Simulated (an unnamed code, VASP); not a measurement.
## Two plane-wave programs on GaSb

File INCAR:

```
SYSTEM = GaSb
  PREC = Accurate
  ENCUT = 520
  EDIFF = 1E-6
  ISMEAR = 0
  SIGMA = 0.01
  LREAL = .False.
  LASPH = .True.
  NELM = 100
  ALGO = Normal
  ISIF = 2
  LWAVE = .False.
  LCHARG = .False.
  GGA = PS
  NBANDS = 16
```

The input KPOINTS:

```
regular mesh
0
Gamma
  10 10 10
  0 0 0
```

File POSCAR:

```
GaSb
1.0
    0.0244453635      3.0495590992      3.0251137357
    3.0495590992      0.0244453635      3.0251137357
    3.0740044627      3.0740044627      0.0000000000
Ga Sb
1 1
Direct
    0.0012325626      0.0012325626     -0.0012325626
    0.2487674374      0.2487674374      0.2512325626
```

Input for the unnamed code:

```yaml
crystal:
  lattice:
    - [0.0244453635, 3.0495590992, 3.0251137357]
    - [3.0495590992, 0.0244453635, 3.0251137357]
    - [3.0740044627, 3.0740044627, 0.0]
  atoms:
    - { symbol: Ga, position: [0.0012325626, 0.0012325626, -0.0012325626] }
    - { symbol: Sb, position: [0.2487674374, 0.2487674374, 0.2512325626] }
basis:
  ecutwfc: 420
kpoints:
  mp_grid: { grid: [10, 10, 10] }
  band_path:
    path:
      - [0.0, 0.0, 0.0]
      - [0.0, 0.0, 0.0]
      - [0.4209181219, 0.4209181219, 0.0]
      - [0.0, 0.4153850459, 0.4153850459]
      - [0.5, 0.5, 0.5]
      - [0.0, 0.0, 0.5]
      - [-0.0040853389, 0.0040853389, 0.0]
      - [0.0040853389, -0.0040853389, 0.0]
      - [-0.0040853389, 0.0040853389, 0.0]
      - [0.0040853389, -0.0040853389, 0.0]
    npoints: 1
hamiltonian:
  xc: pbesol
  pseudopotentials: { kind: paw }
scf:
  occupations: { method: gaussian, width: 0.01 }
  n_extra_bands: 5
output:
  forces: true
  stress: true
  eigenvalues: true
```

Alike in both runs: task single point; functional PBEsol; k mesh 10 × 10 × 10; occupations gaussian, width 0.01 eV; no spin polarisation.

```csv
,VASP,unnamed code
version,VASP 6.6.1,unnamed code
potentials or method,"VASP PAW PBE potentials, release 64 (Ga_d, Sb)","scalar-relativistic, plane waves, PAW"
plane-wave cutoff (eV),520,420
valence electrons in the cell,18,28
```

|  | VASP | unnamed code | unnamed code less VASP |
| --- | --- | --- | --- |
| gap on the k mesh at the Fermi level (eV) | 0.07 | 0.06 | -0.010 |
| least direct gap on the mesh (eV) | 0.07 | 0.06 | -0.010 |
| pressure (GPa) | 0.8 | 0.7 | -0.10 |
| largest component of the traceless stress (GPa) | 0.63 | 0.63 | -0.001 |

The two sets of potentials don't hold the same shells in valence.

Caveats: the PAW data sets were made with another functional, which shifts forces and pressure a little (VASP); spin-orbit coupling is left out, which moves the levels of the heavy elements.

Time and hardware:

|  | unnamed code | VASP |
| --- | --- | --- |
| wall time | 3.5 s | not given |
| run on | 4 threads | 1 core |
| processor | Intel Xeon 6975P-C (Granite Rapids) | Intel Xeon Platinum 8559C (Emerald Rapids) |
| launch command | `dft run input.yaml --threads 4 --pin off --max-ram 8192MiB --backend cpu --events-out ev --progress --plain --runs-dir out` | `mpirun -np 1 vasp_std > vasp.out` |

Each time is that of a single run on a host shared with other jobs, which can slow it. A run may also have computed things that aren't shown. The unnamed code was a development build. These times show the scale of the cost.
